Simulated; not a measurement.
# Ti₂Si₃ polymorphs, one row open

The calculation used an electronic-structure code, DFT PBE, scalar-relativistic, plane waves, PAW. Settings: cutoff 420 eV, Γ-centred meshes spaced at most about 0.3 Å⁻¹, and about 0.25 Å⁻¹ or finer for metals (2π included), Gaussian smearing. No spin polarisation.

Temperature and zero-point effects are left out. Rows are sorted by volume; energies count from the lowest form computed. Coordination counts Si atoms around Ti (those within 1.25 times the shortest such distance or 1.15 times the sum of covalent radii, 1.27 where that leaves under three). The table shows 5 of 6 forms computed.

| row | form | source | atoms | coordination | V (Å³/atom) | gap on mesh (eV) | ΔE (meV/atom) |
| --- | --- | --- | --- | --- | --- | --- | --- |
| 1 | R-3m | invented | 5 | Ti 9 | 15.2 | 0 | 129 |
| 2 | R-3m | invented | 5 | Ti 9 | 15.4 | 0 | ? |
| 3 | La2O3 (A sesquioxide) type, P-3m1 | invented | 5 | Ti 7 | 16.3 | 0 | 0 |
| 4 | P4mm | invented | 5 | Ti 4 | 18.1 | 0 | 807 |
| 5 | Pn-3m | invented | 10 | Ti 6 | 20.1 | 0 | 761 |

The cell of row 2:

```yaml
crystal:
  lattice:
    - [2.02030, 1.16642, 5.44224]
    - [-2.02030, 1.16642, 5.44224]
    - [0.00000, -2.33284, 5.44224]
  atoms:
    - { symbol: Ti, position: [0.40854, 0.40854, 0.40854] }
    - { symbol: Ti, position: [0.59146, 0.59146, 0.59146] }
    - { symbol: Si, position: [0.00000, 0.00000, 0.00000] }
    - { symbol: Si, position: [0.16107, 0.16107, 0.16107] }
    - { symbol: Si, position: [0.83893, 0.83893, 0.83893] }
```

Question: How far above the lowest form does the open row lie?

Answer: 196 meV/atom, which puts it above row 1 and below row 5. Counting Si atoms around Ti, row 2 has Ti 9 and the lowest form (row 3) has Ti 7. Row 2 and the lowest form (row 3) both hold Si–Si nets.

An observed structure of this formula, if there is one, may be missing.

Cells relaxed within their symmetry can be saddle points. Some candidate types were left out of the draw beforehand, so a known form may be missing.
